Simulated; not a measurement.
Level of theory: DFT PBE, scalar-relativistic, plane waves, PAW. Several structures of Ga7As were relaxed, and the powder pattern of one of them was computed from 10° to 70° in 2θ (λ = 1.5406 Å; lines under 1 % are left out).

Cu Kα1 powder pattern (kinematic, no thermal factors).
2θ (°) (relative intensity): 32.75 (10), 36.13 (100), 37.54 (46), 45.84 (26), 49.56 (19), 59.71 (23), 64.98 (17), 65.91 (8), 68.65 (5)

Question: Which structure gives it?
A.

Space group P6/mmm (No. 191). a = 5.736 Å, b = 5.736 Å, c = 5.464 Å, α = 90.00°, β = 90.00°, γ = 120.00°
```json
{"atom": "Ga", "site": "6i", "symmetry": "2mm", "x": "0.5000", "y": "0.5000", "z": "0.2498"}
{"atom": "Ga", "site": "1b", "symmetry": "6/mmm", "x": "0.0000", "y": "0.0000", "z": "0.5000"}
{"atom": "As", "site": "1a", "symmetry": "6/mmm", "x": "0.0000", "y": "0.0000", "z": "0.0000"}
```

B.

Space group R-3m:H (No. 166). a = 6.727 Å, b = 6.727 Å, c = 12.055 Å, α = 90.00°, β = 90.00°, γ = 120.00°
```json
{"atom": "Ga", "site": "9e", "symmetry": ".2/m", "x": "0.1667", "y": "0.3333", "z": "0.3333"}
{"atom": "Ga", "site": "9d", "symmetry": ".2/m", "x": "0.1667", "y": "0.3333", "z": "0.8333"}
{"atom": "Ga", "site": "3a", "symmetry": "-3m", "x": "0.0000", "y": "0.0000", "z": "0.0000"}
{"atom": "As", "site": "3b", "symmetry": "-3m", "x": "0.3333", "y": "0.6667", "z": "0.1667"}
```

C.

Space group I4/mmm (No. 139). a = 7.556 Å, b = 7.556 Å, c = 5.515 Å, α = 90.00°, β = 90.00°, γ = 90.00°
| atom | site | symmetry | x | y | z |
| --- | --- | --- | --- | --- | --- |
| Ga | 8f | ..2/m | 0.7500 | 0.7500 | 0.7500 |
| Ga | 4d | -4m2 | 0.0000 | 0.5000 | 0.2500 |
| Ga | 2b | 4/mmm | 0.0000 | 0.0000 | 0.5000 |
| As | 2a | 4/mmm | 0.0000 | 0.0000 | 0.0000 |

D.

Space group P-6m2 (No. 187). a = 5.924 Å, b = 5.924 Å, c = 5.057 Å, α = 90.00°, β = 90.00°, γ = 120.00°
| atom | site | symmetry | x | y | z |
| --- | --- | --- | --- | --- | --- |
| Ga | 3j | mm2 | 0.5005 | 0.0010 | 0.0000 |
| Ga | 3k | mm2 | 0.1650 | 0.8350 | 0.5000 |
| Ga | 1f | -6m2 | 0.6667 | 0.3333 | 0.5000 |
| As | 1a | -6m2 | 0.0000 | 0.0000 | 0.0000 |

Answer: A. Its strongest line, at 2θ = 36.13°, has d = λ/(2 sin θ) = 2.484 Å and is the (2 0 0) reflection of the conventional P6/mmm cell with a = 5.736 Å, c = 5.464 Å. The others have their strongest lines at 34.2° (B); 33.5° (C); 39.4° (D).

The cells needn't be stable.
